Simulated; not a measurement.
## Mg started on a Hf site and Mg started on a Hf site, 3.40 Å apart on the ideal sites in monoclinic HfO2, 96 atoms, charge 0

Theory: DFT, PBEsol, PAW, plane waves.

Command:

```sh
dft run in.yaml --threads 8 --pin off --max-ram 118750MiB --runs-dir r --events-out ev --progress --plain --backend cuda --devices 0, --max-vram 170GiB
```

The input less its lattice and atoms (starting moments on atoms near the defect: 2 μB in all):

```yaml
crystal:
  symmetry: { detect: false }
kpoints:
  mp_grid: { grid: [1, 1, 1], shift: [0.25, 0.25, 0.25] }
hamiltonian:
  xc: pbesol
magnetization:
  spin_polarized: true
scf:
  occupations: { method: fermi_dirac, width: 0.01 }
relax:
  f_tol: 0.03
  max_steps: 80
  escape_saddle: false
  adjacent_minimum: "off"
output:
  forces: true
  eigenvalues: true
  populations: true
```

Start:

```xyz
96
Lattice="10.1920 0.0000 -0.0281 0.0000 10.3531 0.0000 -1.7307 0.0000 10.3983" Properties=species:S:1:pos:R:3 pbc="T T T"
Hf    1.2426    0.2207    1.0728
Hf    0.3517    0.2080    6.3088
Hf    1.2340    5.3948    1.0506
Hf    0.3799    5.3825    6.2683
Hf    6.3172    0.2218    1.0845
Hf    5.4406    0.2519    6.2870
Hf    6.3429    5.4092    1.0580
Hf    3.4572    2.8142    1.4899
Hf    2.5389    2.8382    6.7265
Hf    3.4323    7.9752    1.5226
Hf    2.5766    7.9731    6.7320
Hf    8.5117    2.8212    1.4712
Hf    7.6769    2.7766    6.6940
Hf    8.5012    8.0063    1.4941
Hf    7.6812    8.0139    6.6843
Hf    3.0317    4.9336    4.1112
Hf    2.1366    4.9533    9.3372
Hf    2.9763   10.1412    4.1062
Hf    2.1533   10.1238    9.2774
Hf    8.1001    4.9317    4.0850
Hf    7.1968    4.9634    9.2880
Hf    8.1112   10.1535    4.0802
Hf    7.2416   10.1385    9.2857
Hf    0.8168    2.3451    3.6596
Hf   -0.0652    2.3598    8.8553
Hf    0.8011    7.5370    3.6634
Hf   -0.0564    7.5379    8.8479
Hf    5.8809    2.3630    3.6655
Hf    5.0174    2.3787    8.8755
Hf    5.0729    7.5581    8.8650
Mg    5.4387    5.3999    6.2778
Mg    5.9129    7.5182    3.6552
O     0.0444    1.7455    1.8182
O    -0.8374    1.7603    6.9477
O     0.0505    6.9170    1.7928
O    -0.8415    6.9380    6.9780
O     5.1607    1.7139    1.7680
O     4.3032    1.7601    6.9957
O     5.1373    6.9485    1.7068
O     4.3237    6.8942    6.9512
O     4.6010    4.2815    0.8069
O     3.7218    4.3340    6.0119
O     4.5864    9.4997    0.8086
O     3.7102    9.5031    5.9908
O     9.7079    4.3205    0.7807
O     8.8151    4.3619    5.9899
O     9.6742    9.5071    0.7889
O     8.7911    9.4867    6.0109
O     4.1740    3.4031    3.4117
O     3.3017    3.4201    8.6128
O     4.1720    8.6439    3.4104
O     3.2799    8.6058    8.5822
O     9.2617    3.4191    3.3797
O     8.4031    3.4208    8.5760
O     9.2479    8.5966    3.3780
O     8.4525    8.6236    8.5751
O    -0.4028    0.8378    4.3751
O    -1.2342    0.8597    9.5421
O    -0.3899    6.0358    4.3835
O    -1.2164    6.0211    9.5803
O     4.7096    0.8208    4.3634
O     3.8766    0.8578    9.5502
O     4.7162    5.9946    4.3835
O     3.8599    6.0075    9.5621
O     1.8707    3.9305    2.4945
O     1.0115    3.8965    7.6706
O     1.8838    9.0981    2.5009
O     1.0391    9.1195    7.6888
O     6.9596    3.9051    2.4690
O     6.1216    3.9073    7.6633
O     6.9743    9.1067    2.4638
O     6.0872    9.0969    7.6817
O     2.8105    1.3465    0.1060
O     1.9345    1.3384    5.3263
O     2.8273    6.5225    0.0782
O     1.9082    6.5523    5.2748
O     7.9090    1.3298    0.0815
O     6.9997    1.3271    5.2653
O     7.8764    6.5040    0.1137
O     7.0405    6.4853    5.2935
O     2.3621    1.2393    2.7060
O     1.4772    1.2548    7.8743
O     2.3633    6.4257    2.6728
O     1.5070    6.3937    7.9120
O     7.4659    1.2516    2.6787
O     6.5994    1.2819    7.8646
O     7.4592    6.4099    2.6980
O     6.5707    6.4568    7.8476
O     1.4271    3.8107    5.1077
O     0.5434    3.8451   10.3141
O     1.4023    8.9641    5.0744
O     0.5783    9.0171   10.2834
O     6.5067    3.8062    5.0659
O     5.6429    3.8700   10.2530
O     6.4978    9.0157    5.0469
O     5.6675    9.0172   10.2841
```

Steps:

| step | energy less the first (eV) | largest force component (eV/Å) |
| --- | --- | --- |
| start | 0.000 | 1.980 |
| 1 | -1.217 | 1.026 |
| 2 | -1.663 | 0.326 |
| 3 | -1.763 | 0.162 |
| 4 | -1.775 | 0.136 |
| 5 | -1.784 | 0.049 |
| 6 | -1.785 | 0.038 |
| 7 | -1.786 | 0.038 |
| 8 | -1.787 | 0.019 |

End:

```xyz
96
Lattice="10.1920 0.0000 -0.0281 0.0000 10.3531 0.0000 -1.7307 0.0000 10.3983" Properties=species:S:1:pos:R:3 pbc="T T T"
Hf    1.2250    0.2180    1.0734
Hf    0.3784    0.2088    6.2809
Hf    1.2230    5.3961    1.0681
Hf    0.3688    5.3942    6.2751
Hf    6.3422    0.2211    1.0712
Hf    5.4853    0.1861    6.2589
Hf    6.3353    5.3885    1.1076
Hf    3.4332    2.7960    1.4984
Hf    2.6051    2.8453    6.6715
Hf    3.4030    7.9827    1.5235
Hf    2.6098    7.9515    6.7077
Hf    8.5091    2.8125    1.5076
Hf    7.6232    2.8292    6.6912
Hf    8.4823    7.9708    1.5113
Hf    7.6033    7.9387    6.6713
Hf    2.9623    4.9417    4.0830
Hf    2.1283    4.9496    9.3102
Hf    2.9813   10.1328    4.1075
Hf    2.1393   10.1282    9.2963
Hf    8.0085    5.0013    4.1138
Hf    7.2108    4.9501    9.2813
Hf    8.0657   10.1067    4.1046
Hf    7.2167   10.1171    9.2920
Hf    0.7736    2.3665    3.6788
Hf   -0.0523    2.3609    8.8591
Hf    0.7871    7.5416    3.6843
Hf   -0.0606    7.5528    8.8674
Hf    5.9099    2.3607    3.6861
Hf    5.0531    2.3847    8.8528
Hf    5.0362    7.5127    8.8412
Mg    5.4713    5.3195    6.3085
Mg    5.9339    7.7119    3.5966
O     0.0402    1.7224    1.7849
O    -0.8213    1.7105    6.9805
O     0.0413    6.9006    1.7779
O    -0.8093    6.9012    6.9759
O     5.1446    1.7112    1.7705
O     4.3143    1.7489    6.9384
O     5.0634    6.8168    1.8010
O     4.3091    6.8905    6.9619
O     4.6153    4.2783    0.7846
O     3.7517    4.3391    5.9090
O     4.6208    9.4595    0.8153
O     3.7340    9.5060    6.0110
O     9.7079    4.3014    0.7851
O     8.8526    4.3042    5.9965
O     9.7042    9.4810    0.7877
O     8.8740    9.4483    5.9881
O     4.1870    3.4672    3.3900
O     3.3314    3.4760    8.5667
O     4.1342    8.6120    3.4099
O     3.3154    8.6206    8.6016
O     9.2602    3.4711    3.3929
O     8.4439    3.4672    8.5802
O     9.2797    8.6294    3.3898
O     8.4211    8.6436    8.5755
O    -0.3886    0.8573    4.3897
O    -1.2511    0.8672    9.5795
O    -0.3987    6.0450    4.3919
O    -1.2403    6.0388    9.5765
O     4.7167    0.8407    4.3556
O     3.8548    0.8606    9.5560
O     4.6591    6.2026    4.0753
O     3.8203    6.0673    9.6255
O     1.8622    3.9125    2.4809
O     1.0158    3.9165    7.6748
O     1.8375    9.1009    2.4811
O     1.0140    9.0919    7.6900
O     6.9391    3.9156    2.4880
O     6.1289    3.9094    7.7224
O     6.9930    9.1467    2.4614
O     6.0867    9.0965    7.6858
O     2.7989    1.3261    0.0900
O     1.9304    1.3467    5.2920
O     2.7862    6.5100    0.0922
O     1.9308    6.4989    5.2836
O     7.8955    1.3326    0.0865
O     7.0309    1.3088    5.2913
O     7.8757    6.4882    0.1008
O     7.0274    6.4176    5.3623
O     2.3527    1.2519    2.6930
O     1.5136    1.2484    7.8878
O     2.3211    6.4245    2.6818
O     1.4998    6.4237    7.8952
O     7.4628    1.2740    2.6970
O     6.5992    1.2397    7.8854
O     7.4795    6.4292    2.6692
O     6.6718    6.4871    7.9745
O     1.4064    3.8433    5.0735
O     0.5709    3.8354   10.2800
O     1.4385    9.0101    5.0856
O     0.5683    9.0224   10.2884
O     6.5458    3.7861    5.0698
O     5.6522    3.8367   10.2987
O     6.5582    9.0136    5.1099
O     5.6626    9.0010   10.2698
```

The run converged.

Time: 19 s of wall time on one NVIDIA GB200 with 8 processor threads, on a host shared with other runs; peak host memory 2.2 GiB.

Task: How much energy did the relaxation gain, and which atom moved most?

Result: 1.79 eV in 8 steps, from a start with small random displacements; atom 63 (O) moved 0.38 Å, the median atom 0.04 Å (drift of the whole cell removed).

The moment started at 2 μB and ended at 4.0 μB; no other spin state is shown. The one k point has no symmetry partners, which can distort the end along one axis.
